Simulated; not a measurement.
Tubes are rolled from the relaxed BP monolayer (P-6m2, bond 1.86 Å, gap on the mesh 0.90 eV), with B inside where it is buckled; atoms and period are relaxed, and energies count from the flat sheet.

Level of theory: DFT PBE, scalar-relativistic, plane waves, PAW.

Cutoff 420 eV, Gaussian smearing of 0.05 eV, energies at zero smearing, symmetry of each start kept, no spin polarisation.

```tsv
start	atoms	k mesh	excess energy (meV/atom)	period (Å)	mean diameter (Å)	gap on the mesh (eV)	highest filled level or Fermi level under vacuum (eV)
(3,3)	12	1×1×14	171.9	3.205	5.43	1.51	5.43
(4,4)	16	1×1×14	106.9	3.210	7.19	1.04	5.25
```

Timing: 3 timed runs behind this (PBE cell relaxation; inputs of 2 to 16 atoms) needed 3.8 to 71 s of wall time each, on 4 threads of Arm Neoverse V2. The hosts were shared, so the times are rough. The program was a development build.
